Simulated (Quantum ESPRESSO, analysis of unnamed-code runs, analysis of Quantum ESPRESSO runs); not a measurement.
## Reproducing a measured local vibrational mode: U centre (hydride ion on a halide site) in KBr (Quantum ESPRESSO)

Subject: U centre (hydride ion on a halide site) in KBr. Wanted: its local vibrational mode, in one set-up (PBE, GBRV 1.5 PBE, 32-site cell, PBE lattice, k: the zone centre alone, displacement 0.15 A). The model is a cell of 32 host atoms with 1 Br taken out and 1 H put in. The frequencies come from force constants among the defect atom and its neighbours, with the masses of the isotopes named.

**The experiment.** Threefold local mode of H-: 444 cm⁻¹, by infrared absorption (4.2-77 K) (quoted in “Electronic Absorption and Internal and External Vibrational Data of Atomic and Molecular Ions Doped in Alkali Halide Crystals (NSRDS-NBS 52)”, 1974, S. C. Jain, A. V. R. Warrier, S. K. Agarwal, quoting earlier work (1969)). Threefold local mode of D-: 318 cm⁻¹, by infrared absorption (4.2-77 K) (quoted in “Electronic Absorption and Internal and External Vibrational Data of Atomic and Molecular Ions Doped in Alkali Halide Crystals (NSRDS-NBS 52)”, 1974, S. C. Jain, A. V. R. Warrier, S. K. Agarwal, quoting earlier work (1969)).

Method: Quantum ESPRESSO plane-wave DFT, PBE, GBRV 1.5 PBE potentials; relaxation of all atoms of a defect supercell, in Quantum ESPRESSO 7.5.

## (1) The starting structure

The cell holds 32 atoms: 16 K, 15 Br and 1 H. Its edges and angles: a = 11.556 Å, b = 11.556 Å, c = 11.556 Å, α = 109.5°, β = 109.5°, γ = 109.5°. It derives from KBr (space group Fm-3m). Nearest the centre at fractional (0.500, 0.500, 0.500): H27 at 0.00 Å, K7 at 3.34 Å, K15 at 3.34 Å, K10 at 3.34 Å, K6 at 3.34 Å, K12 at 3.34 Å, K16 at 3.34 Å, Br30 at 4.72 Å.

The host's primitive cell comes from a first run (Quantum ESPRESSO plane-wave DFT, PBE, GBRV 1.5 PBE potentials; relaxation of cell and atoms of a defect-free cell): vectors of 4.718, 4.718 and 4.718 Å. That is 37.12 Å³ an atom, 3.3 % over the diffraction cell's volume. The supercell is built on it.

## (2) Relaxation, charge 0

Every later number rests on the structure around the defect, so the atoms are relaxed at the host's lattice first.

Contents of pw.in:

```
&CONTROL
  calculation = 'relax'
  prefix = 'pwscf'
  outdir = './tmp'
  pseudo_dir = './pseudo'
  tprnfor = .true.
  disk_io = 'low'
  nstep = 70
  forc_conv_thr = 0.00039
  etot_conv_thr = 0.0001
/
&SYSTEM
  ibrav = 0
  nat = 32
  ntyp = 3
  ecutwfc = 45
  ecutrho = 360
  nbnd = 129
  occupations = 'smearing'
  smearing = 'fd'
  degauss = 0.00073499
/
&ELECTRONS
  conv_thr = 3d-08
  electron_maxstep = 100
  mixing_beta = 0.5
/
&IONS
  ion_dynamics = 'bfgs'
/
ATOMIC_SPECIES
K     39.0983 k_pbe_v1.4.uspp.F.UPF
Br    79.9040 br_pbe_v1.4.uspp.F.UPF
H      1.0080 h_pbe_v1.4.uspp.F.UPF
CELL_PARAMETERS angstrom
  -6.6717878680    6.6717878680    6.6717878680
   6.6717878680   -6.6717878680    6.6717878680
   6.6717878680    6.6717878680   -6.6717878680
ATOMIC_POSITIONS crystal
K      0.0000000000    0.0000000000    0.0000000000
K      0.0000000000    0.2500000000    0.7500000000
K      0.0000000000    0.5000000000    0.5000000000
K      0.0000000000    0.7500000000    0.2500000000
K      0.2500000000    0.0000000000    0.7500000000
K      0.2500000000    0.2500000000    0.5000000000
K      0.2500000000    0.5000000000    0.2500000000
K      0.2500000000    0.7500000000    0.0000000000
K      0.5000000000    0.0000000000    0.5000000000
K      0.5000000000    0.2500000000    0.2500000000
K      0.5000000000    0.5000000000    0.0000000000
K      0.5000000000    0.7500000000    0.7500000000
K      0.7500000000    0.0000000000    0.2500000000
K      0.7500000000    0.2500000000    0.0000000000
K      0.7500000000    0.5000000000    0.7500000000
K      0.7500000000    0.7500000000    0.5000000000
Br     0.0000000000    0.0000000000    0.5000000000
Br     0.0000000000    0.2500000000    0.2500000000
Br     0.0000000000    0.5000000000    0.0000000000
Br     0.0000000000    0.7500000000    0.7500000000
Br     0.2500000000    0.0000000000    0.2500000000
Br     0.2500000000    0.2500000000    0.0000000000
Br     0.2500000000    0.5000000000    0.7500000000
Br     0.2500000000    0.7500000000    0.5000000000
Br     0.5000000000    0.0000000000    0.0000000000
Br     0.5000000000    0.2500000000    0.7500000000
H      0.5000000000    0.5000000000    0.5000000000
Br     0.5000000000    0.7500000000    0.2500000000
Br     0.7500000000    0.0000000000    0.7500000000
Br     0.7500000000    0.2500000000    0.5000000000
Br     0.7500000000    0.5000000000    0.2500000000
Br     0.7500000000    0.7500000000    0.0000000000
K_POINTS gamma
```

The run is started by

```bash
$ OMP_NUM_THREADS=1 mpirun -n 4 pw.x -in pw.in > pw.out
```

What it wrote:

```text
This program is part of the open-source Quantum ESPRESSO suite
     for quantum simulation of materials; please cite
         "P. Giannozzi et al., J. Phys.:Condens. Matter 21 395502 (2009);
         "P. Giannozzi et al., J. Phys.:Condens. Matter 29 465901 (2017);
         "P. Giannozzi et al., J. Chem. Phys. 152 154105 (2020);
          URL
     in publications or presentations arising from this work. More details at

     gamma-point specific algorithms are used
     Message from routine setup:
     using ibrav=0 with symmetry is DISCOURAGED, use correct ibrav instead

     Subspace diagonalization in iterative solution of the eigenvalue problem:
     a serial algorithm will be used

     --------------------
     sticks:   dense  smooth     PW     G-vecs:    dense   smooth      PW
     Min        3214    1610    400               231238    81763   10204
     Max        3217    1611    402               231243    81768   10208
     Sum       12863    6441   1605               924961   327061   40827

     Using Slab Decomposition

     bravais-lattice index     =            0
     lattice parameter (alat)  =      21.8374  a.u.
     unit-cell volume          =    8016.4720 (a.u.)^3
     number of atoms/cell      =           32
     number of atomic types    =            3
     number of electrons       =       250.00
     number of Kohn-Sham states=          129
     kinetic-energy cutoff     =      45.0000  Ry
     charge density cutoff     =     360.0000  Ry
     scf convergence threshold =      3.0E-08
     mixing beta               =       0.5000
     number of iterations used =            8  plain     mixing
     energy convergence thresh.=      1.0E-04
     force convergence thresh. =      3.9E-04
     Exchange-correlation=  SLA  PW   PBX  PBC
                           (   1   4   3   4   0   0   0)
     nstep                     =           70

     celldm(1)=  21.837440  celldm(2)=   0.000000  celldm(3)=   0.000000
     celldm(4)=   0.000000  celldm(5)=   0.000000  celldm(6)=   0.000000

     crystal axes: (cart. coord. in units of alat)
               a(1) = (  -0.577350   0.577350   0.577350 )
               a(2) = (   0.577350  -0.577350   0.577350 )
               a(3) = (   0.577350   0.577350  -0.577350 )

     reciprocal axes: (cart. coord. in units 2 pi/alat)
               b(1) = ( -0.000000  0.866025  0.866025 )
               b(2) = (  0.866025 -0.000000  0.866025 )
               b(3) = (  0.866025  0.866025  0.000000 )

     PseudoPot. # 1 for K  read from file:
     k_pbe_v1.4.uspp.F.UPF
     Pseudo is Ultrasoft + core correction, Zval =  9.0
     Generated by new atomic code, or converted to UPF format
     Using radial grid of  841 points,  6 beta functions with:
                l(1) =   0
                l(2) =   0
                l(3) =   1
                l(4) =   1
                l(5) =   2
                l(6) =   2
     Q(r) pseudized with  6 coefficients,  rinner =    1.500   1.500   1.500
                                                       1.500   1.500

     PseudoPot. # 2 for Br read from file:
     br_pbe_v1.4.uspp.F.UPF
     Pseudo is Ultrasoft + core correction, Zval =  7.0
     Generated by new atomic code, or converted to UPF format
     Using radial grid of  879 points,  6 beta functions with:
                l(1) =   0
                l(2) =   0
                l(3) =   1
                l(4) =   1
                l(5) =   2
                l(6) =   2
     Q(r) pseudized with  8 coefficients,  rinner =    1.100   1.100   1.100
                                                       1.100   1.100

     PseudoPot. # 3 for H  read from file:
     h_pbe_v1.4.uspp.F.UPF
     Pseudo is Ultrasoft, Zval =  1.0
     Generated by new atomic code, or converted to UPF format
     Using radial grid of  615 points,  2 beta functions with:
                l(1) =   0
                l(2) =   0
     Q(r) pseudized with  8 coefficients,  rinner =    0.700

     atomic species   valence    mass     pseudopotential
     K                 9.00    39.09830     K ( 1.00)
     Br                7.00    79.90400     Br( 1.00)
     H                 1.00     1.00800     H ( 1.00)

     48 Sym. Ops., with inversion, found (36 have fractional translation)

   Cartesian axes

     site n.     atom                  positions (alat units)
         1        K      tau(   1) = (   0.0000000   0.0000000   0.0000000  )
         2        K      tau(   2) = (   0.5773503   0.2886751  -0.2886751  )
         3        K      tau(   3) = (   0.5773503   0.0000000   0.0000000  )
         4        K      tau(   4) = (   0.5773503  -0.2886751   0.2886751  )
         5        K      tau(   5) = (   0.2886751   0.5773503  -0.2886751  )
         6        K      tau(   6) = (   0.2886751   0.2886751   0.0000000  )
         7        K      tau(   7) = (   0.2886751   0.0000000   0.2886751  )
         8        K      tau(   8) = (   0.2886751  -0.2886751   0.5773503  )
         9        K      tau(   9) = (   0.0000000   0.5773503   0.0000000  )
        10        K      tau(  10) = (   0.0000000   0.2886751   0.2886751  )
        11        K      tau(  11) = (   0.0000000   0.0000000   0.5773503  )
        12        K      tau(  12) = (   0.5773503   0.2886751   0.2886751  )
        13        K      tau(  13) = (  -0.2886751   0.5773503   0.2886751  )
        14        K      tau(  14) = (  -0.2886751   0.2886751   0.5773503  )
        15        K      tau(  15) = (   0.2886751   0.5773503   0.2886751  )
        16        K      tau(  16) = (   0.2886751   0.2886751   0.5773503  )
        17        Br     tau(  17) = (   0.2886751   0.2886751  -0.2886751  )
        18        Br     tau(  18) = (   0.2886751   0.0000000   0.0000000  )
        19        Br     tau(  19) = (   0.2886751  -0.2886751   0.2886751  )
        20        Br     tau(  20) = (   0.8660254   0.0000000   0.0000000  )
        21        Br     tau(  21) = (   0.0000000   0.2886751   0.0000000  )
        22        Br     tau(  22) = (   0.0000000   0.0000000   0.2886751  )
        23        Br     tau(  23) = (   0.5773503   0.2886751   0.0000000  )
        24        Br     tau(  24) = (   0.5773503   0.0000000   0.2886751  )
        25        Br     tau(  25) = (  -0.2886751   0.2886751   0.2886751  )
        26        Br     tau(  26) = (   0.2886751   0.5773503   0.0000000  )
        27        H      tau(  27) = (   0.2886751   0.2886751   0.2886751  )
        28        Br     tau(  28) = (   0.2886751   0.0000000   0.5773503  )
        29        Br     tau(  29) = (   0.0000000   0.8660254   0.0000000  )
[...]
atom    4 type  1   force =    -0.00000000   -0.00000000   -0.00000000
     atom    5 type  1   force =    -0.00000000    0.00000000    0.00000000
     atom    6 type  1   force =     0.00000000    0.00000000   -0.00058346
     atom    7 type  1   force =    -0.00000000   -0.00058346   -0.00000000
     atom    8 type  1   force =    -0.00000000   -0.00000000   -0.00000000
     atom    9 type  1   force =    -0.00000000   -0.00000000    0.00000000
     atom   10 type  1   force =    -0.00058346    0.00000000    0.00000000
     atom   11 type  1   force =     0.00000000    0.00000000    0.00000000
     atom   12 type  1   force =     0.00058346   -0.00000000   -0.00000000
     atom   13 type  1   force =    -0.00000000   -0.00000000   -0.00000000
     atom   14 type  1   force =     0.00000000   -0.00000000   -0.00000000
     atom   15 type  1   force =     0.00000000    0.00058346   -0.00000000
     atom   16 type  1   force =    -0.00000000   -0.00000000    0.00058346
[...]
Total force =     0.002166     Total SCF correction =     0.000007
     Energy error            =      9.5E-05 Ry
     Gradient error          =      5.8E-04 Ry/Bohr

     number of scf cycles    =  13
     number of bfgs steps    =  12

     energy             old  =   -1619.6186616738 Ry
     energy             new  =   -1619.6187565202 Ry

     CASE: energy            _new < energy            _old

     new trust radius        =       0.0086571518 bohr
     new conv_thr            =       0.0000000003 Ry

ATOMIC_POSITIONS (crystal)
K               -0.0000000000        0.0000000000        0.0000000000
K               -0.0000000000        0.2500000000        0.7500000000
K               -0.0000000000        0.5000000000        0.5000000000
K                0.0000000000        0.7500000000        0.2500000000
K                0.2500000000       -0.0000000000        0.7500000000
K                0.2615510472        0.2615510472        0.5000000000
K                0.2615510472        0.5000000000        0.2615510472
K                0.2500000000        0.7500000000        0.0000000000
K                0.5000000000       -0.0000000000        0.5000000000
K                0.5000000000        0.2615510472        0.2615510472
K                0.5000000000        0.5000000000       -0.0000000000
K                0.5000000000        0.7384489528        0.7384489528
K                0.7500000000        0.0000000000        0.2500000000
K                0.7500000000        0.2500000000       -0.0000000000
K                0.7384489528        0.5000000000        0.7384489528
K                0.7384489528        0.7384489528        0.5000000000
[...]
NEW-OLD atomic charge density approx. for the potential

     Self-consistent Calculation

     iteration #  1     ecut=    45.00 Ry     beta= 0.50
     Davidson diagonalization with overlap
     ethr =  1.00E-06,  avg # of iterations =  7.0

     Threshold (ethr) on eigenvalues was too large:
     Diagonalizing with lowered threshold

     Davidson diagonalization with overlap
     ethr =  4.16E-09,  avg # of iterations =  9.0

     total energy              =   -1619.61879139 Ry
     estimated scf accuracy    <       0.00002267 Ry

     iteration #  2     ecut=    45.00 Ry     beta= 0.50
     Davidson diagonalization with overlap
     ethr =  9.07E-09,  avg # of iterations =  4.0

     total energy              =   -1619.61880023 Ry
     estimated scf accuracy    <       0.00000111 Ry

     iteration #  3     ecut=    45.00 Ry     beta= 0.50
     Davidson diagonalization with overlap
     ethr =  4.44E-10,  avg # of iterations =  4.0

     total energy              =   -1619.61880148 Ry
     estimated scf accuracy    <       0.00000024 Ry

     iteration #  4     ecut=    45.00 Ry     beta= 0.50
     Davidson diagonalization with overlap
     ethr =  9.53E-11,  avg # of iterations =  5.0

     total energy              =   -1619.61880179 Ry
     estimated scf accuracy    <       0.00000007 Ry

     iteration #  5     ecut=    45.00 Ry     beta= 0.50
     Davidson diagonalization with overlap
     ethr =  2.61E-11,  avg # of iterations =  5.0

     total energy              =   -1619.61880187 Ry
     estimated scf accuracy    <          2.7E-09 Ry

     iteration #  6     ecut=    45.00 Ry     beta= 0.50
     Davidson diagonalization with overlap
     ethr =  1.08E-12,  avg # of iterations =  8.0

     total energy              =   -1619.61880189 Ry
     estimated scf accuracy    <          6.4E-09 Ry

     iteration #  7     ecut=    45.00 Ry     beta= 0.50
     Davidson diagonalization with overlap
     ethr =  1.08E-12,  avg # of iterations =  4.0

     End of self-consistent calculation

          k = 0.0000 0.0000 0.0000 ( 20414 PWs)   bands (ev):

[...]
-10.6481 -10.6481 -10.6481 -10.6347 -10.5037 -10.5037 -10.5037 -10.4976
   -10.4976 -10.4976 -10.4965 -10.4965 -10.4965 -10.4683 -10.4683  -0.2503
    -0.1904  -0.1904  -0.1904  -0.1724  -0.1724  -0.1192  -0.1192  -0.1192
    -0.0817  -0.0817  -0.0817  -0.0100  -0.0100  -0.0100   0.2634   0.2807
     0.2807   0.2807   0.3001   0.3001   0.3001   0.3046   0.3046   0.3628
     0.3628   0.3788   0.3788   0.3788   0.3932   0.3932   0.3932   0.4069
     0.4489   0.4489   0.4489   0.4587   0.4587   0.4587   0.4703   0.4703
     0.4703   0.6947   0.6947   0.6947   1.9897   5.1743   6.7182   6.7223
     6.7227

     the Fermi energy is     2.5527 ev

!    total energy              =   -1619.61880189 Ry
     estimated scf accuracy    <          9.1E-11 Ry
     smearing contrib. (-TS)   =       0.00000000 Ry
     internal energy E=F+TS    =   -1619.61880189 Ry

     The total energy is F=E-TS. E is the sum of the following terms:
     one-electron contribution =    -500.01453775 Ry
     hartree contribution      =     318.66733948 Ry
     xc contribution           =    -538.76985233 Ry
     ewald contribution        =    -899.50175130 Ry

     convergence has been achieved in   7 iterations

     Forces acting on atoms (cartesian axes, Ry/au):

[...]
atom   25 type  2   force =    -0.00000000   -0.00000000    0.00000000
     atom   26 type  2   force =     0.00000000   -0.00002065    0.00002065
     atom   27 type  3   force =     0.00000000    0.00000000    0.00000000
     atom   28 type  2   force =    -0.00000000    0.00002065   -0.00002065
     atom   29 type  2   force =    -0.00002065    0.00000000   -0.00002065
     atom   30 type  2   force =     0.00002065   -0.00002065    0.00000000
     atom   31 type  2   force =     0.00002065   -0.00000000   -0.00002065
     atom   32 type  2   force =    -0.00002065   -0.00002065   -0.00000000

     Total force =     0.000598     Total SCF correction =     0.000061
     SCF correction compared to forces is large: reduce conv_thr to get better values
     Energy error            =      4.5E-05 Ry
     Gradient error          =      2.4E-04 Ry/Bohr

     bfgs converged in  14 scf cycles and  13 bfgs steps
     (criteria: energy <  1.0E-04 Ry, force <  3.9E-04 Ry/Bohr)

     End of BFGS Geometry Optimization

     Final energy             =   -1619.6188018943 Ry

     File ./tmp/pwscf.bfgs deleted, as requested
Begin final coordinates

ATOMIC_POSITIONS (crystal)
[...]
Br               0.5000000000        0.0000000000       -0.0000000000
Br               0.5000000000        0.2515067691        0.7484932309
H                0.5000000000        0.5000000000        0.5000000000
Br               0.5000000000        0.7484932309        0.2515067691
Br               0.7484932309       -0.0030135383        0.7484932309
Br               0.7484932309        0.2515067691        0.5000000000
Br               0.7484932309        0.5000000000        0.2515067691
Br               0.7484932309        0.7484932309       -0.0030135383
End final coordinates

=------------------------------------------------------------------------------=
   JOB DONE.
=------------------------------------------------------------------------------=
```

Run time: 11 min. Hardware: 4 MPI ranks of Arm Neoverse V1, shared host; peak memory 2.2 GiB; 42 min of CPU time.

Relaxation path:

```csv
step,energy less that of the first step (eV)
0,0.0000
1,-0.0040
2,-0.0082
3,-0.0144
4,-0.0230
5,-0.0346
6,-0.0493
7,-0.0653
8,-0.0761
9,-0.0766
10,-0.0774
11,-0.0786
12,-0.0798
13,-0.0805
```

The atoms that moved most (Å):

```csv
atom,dx,dy,dz,length
K7,0.000,0.154,0.000,0.154
K6,0.000,0.000,0.154,0.154
K12,-0.154,0.000,0.000,0.154
K10,0.154,0.000,0.000,0.154
K16,0.000,0.000,-0.154,0.154
K15,0.000,-0.154,0.000,0.154
Br21,0.020,0.000,0.020,0.028
Br18,0.000,0.020,0.020,0.028
```

The relaxed structure:

```
CELL_PARAMETERS angstrom
-6.67179 6.67179 6.67179
6.67179 -6.67179 6.67179
6.67179 6.67179 -6.67179
ATOMIC_POSITIONS crystal
K 0.00000 0.00000 0.00000
K 0.00000 0.25000 0.75000
K 0.00000 0.50000 0.50000
K 0.00000 0.75000 0.25000
K 0.25000 0.00000 0.75000
K 0.26155 0.26155 0.50000
K 0.26155 0.50000 0.26155
K 0.25000 0.75000 0.00000
K 0.50000 0.00000 0.50000
K 0.50000 0.26155 0.26155
K 0.50000 0.50000 0.00000
K 0.50000 0.73845 0.73845
K 0.75000 0.00000 0.25000
K 0.75000 0.25000 0.00000
K 0.73845 0.50000 0.73845
K 0.73845 0.73845 0.50000
Br 0.00000 0.00000 0.50000
Br 0.00301 0.25151 0.25151
Br 0.00000 0.50000 0.00000
Br 0.99699 0.74849 0.74849
Br 0.25151 0.00301 0.25151
Br 0.25151 0.25151 0.00301
Br 0.25151 0.50000 0.74849
Br 0.25151 0.74849 0.50000
Br 0.50000 0.00000 0.00000
Br 0.50000 0.25151 0.74849
H 0.50000 0.50000 0.50000
Br 0.50000 0.74849 0.25151
Br 0.74849 0.99699 0.74849
Br 0.74849 0.25151 0.50000
Br 0.74849 0.50000 0.25151
Br 0.74849 0.74849 0.99699
```

Neighbours of H27 at the end:

```csv
atom,distance (Å)
K7,3.182
K15,3.182
K10,3.182
K12,3.182
K16,3.182
K6,3.182
Br18,4.689
Br20,4.689
Br24,4.689
Br30,4.689
Br28,4.689
Br21,4.689
Br23,4.689
Br29,4.689
Br31,4.689
Br26,4.689
```

(Continued in part 2 of 2.)

[Logs are printed without paths, hosts, clocks, repeated set-up lines and the standing remarks that a program may print on its own settings, such as how far it seeks lower states.]

[Hosts, paths, dates, database ids (printed as entryN), source tags and the programs' standing remarks are cut or masked in the printed files.]

[For some hosts the program warned that the k-mesh of the response run may be too coarse for force constants and the static dielectric constant; such warnings are not shown here.]
